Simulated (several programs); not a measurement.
## Many methods on one cell: MgFBr (Janus 1T monolayer)

MgFBr as a Janus 1T monolayer, relaxed with r2SCAN in the unnamed code, was computed with several methods. The sheet's in-plane cell has a = 3.484 Å, b = 3.484 Å (γ = 120.0°), and its outermost atoms lie 2.44 Å apart along the normal. Around Mg lie 3 F at 2.17 Å and 3 Br at 2.58 Å; around F lie 3 Mg at 2.17 Å; around Br lie 3 Mg at 2.58 Å. Simulation only: spin-unpolarised, and no claim that this is the phase found in nature.

```yaml
crystal:
  lattice:
    - [3.48361, 0.00000, 0.00000]
    - [-1.74180, 3.01689, 0.00000]
    - [0.00000, 0.00000, 28.98756]
  atoms:
    - { symbol: Mg, position: [0.00000, 0.00000, 0.31970] }
    - { symbol: F, position: [0.33333, 0.66667, 0.34799] }
    - { symbol: Br, position: [0.66667, 0.33333, 0.26375] }
```
Periodic in the plane only; c spans the vacuum.

Gaps and times are for a single point on this cell. Times are rough, from shared hosts (Arm Neoverse V1; Arm Neoverse V2), and each method has its own mesh and cell size. PM6 (MOPAC), PM7 (MOPAC), GFN1-xTB (tblite), GFN2-xTB (tblite) treat a cluster of cells at its zone centre, which samples few k points: where these miss a band edge, the gap comes out too large for that reason alone. Gaps from k meshes are read at a limited set of points (mesh, symmetry points, PBE's band edges), so each method's own least gap may be somewhat smaller. xTB and the PM methods were fitted mostly to molecules, and can miss a solid's gap by electronvolts. Minimal bases can be far off for gaps. Times of the plane-wave rungs are withheld (a dash), since they come from other jobs, hosts and meshes; the meshes of hybrids and Hartree-Fock don't converge their gaps to the digits shown. GLLB-SC's gap includes the derivative discontinuity. d marks a direct gap, i an indirect one (no mark: not told apart).

```
                          method              kind  gap (eV)  atoms computed  processor time
                     PM7 (MOPAC)    semi-empirical      6.21         cluster               –
                     PM6 (MOPAC)    semi-empirical      5.56         cluster               –
               GFN1-xTB (tblite)     tight binding      2.03         cluster               –
               GFN2-xTB (tblite)     tight binding      4.30         cluster               –
light PBE (260 eV, its own mesh)  light plane-wave    2.88 d               3             3 s
          PBE/single zeta (GPAW)       small basis    2.87 d               3               –
                             PBE         semilocal    2.91 d               3               –
                             LDA         semilocal    2.74 d               3               –
                          r2SCAN         semilocal    3.53 d               3               –
                         PBE+SOC         semilocal    2.72 d               3               –
                  GLLB-SC (GPAW)   model potential      6.55               3               –
                         LC-ωPBE            hybrid    8.65 d               3               –
                            PBE0            hybrid    4.74 d               3               –
                           HSE06            hybrid    4.02 d               3               –
                         r2SCAN0            hybrid    5.12 d               3               –
                       HSE06+SOC            hybrid    3.82 d               3               –
```

Against HSE06 (4.02 eV) the nearest gap at the points sampled is that of HSE06+SOC (-0.20 eV) and the farthest that of LC-ωPBE (+4.62 eV). HSE06 is only a yardstick of convenience: for gaps this wide it usually falls short of measured ones, so a larger value can be the better one.

Only the rows marked +SOC include spin-orbit coupling.
